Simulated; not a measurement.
A trial cell of Hf4Si, before relaxation:

```
CELL_PARAMETERS angstrom
3.15000 0.00000 0.00000
-1.57500 2.72798 0.00000
0.00000 0.00000 11.50000
ATOMIC_POSITIONS crystal
Hf 0.66667 0.33333 0.81000
Hf 0.33333 0.66667 0.19000
Hf 0.66667 0.33333 0.40000
Hf 0.33333 0.66667 0.60000
Si 0.00000 0.00000 0.00000
```

Theory: DFT PBE, scalar-relativistic, plane waves, PAW. Cutoff 420 eV, Gaussian smearing, Γ-centred meshes. Cell and atoms relax first on a coarse mesh, the cell is then made exact in the group found at 0.06 to 0.08 Å, and last on a converged mesh; the steps can't lower the symmetry of their start. No spin polarisation.

A guess keeps its type if space group and coordination stay and the shape of the cell changes little (axis ratios within about 15 %, angles within 6°); the volume may change.

Task: Does it keep its structure type, or change into something else?

Result: It keeps its type. The symmetry stays P-3m1 (No. 164). The volume per atom grows by 6.5 %, from 19.8 to 21.0 Å³. The shortest distance goes from 2.84 Å (Hf–Si) to 2.85 Å (Hf–Si). The ratio c/a of the conventional cell changes by a factor of 1.02. Counting neighbours within 15 % of an atom's shortest distance, the start has Hf 12, Si 12 and the end Hf 12, Si 12.

Energies over the elements count from the elements' standard structures at the same level, with no fitted energy shifts.

Task: At what energy does it end?

Result: −0.09 eV/atom.

The last run used a 12×12×4 mesh (in the run's order of axes) for its 5-atom cell and Gaussian smearing of 0.10 eV. Spin–orbit coupling, which can matter for Hf, is left out. A structure relaxed within its symmetry needn't be a true minimum. Another cell of the same search, in P4/nbm, lies 135 meV/atom lower, so this cell isn't the stable form at this level.

Timing: 3 of the runs behind this (PBE cell relaxation; inputs of 5 to 10 atoms) took 8.6 s to 1.7 min of wall time each, on one thread of AMD EPYC 9R45 (Zen 5). Launch command: `dft run input.yaml --threads 1 --pin off --max-ram 2560MiB --backend cpu --events-out ev --progress --plain --runs-dir out`. The hosts were shared with other jobs. The program was a development build.
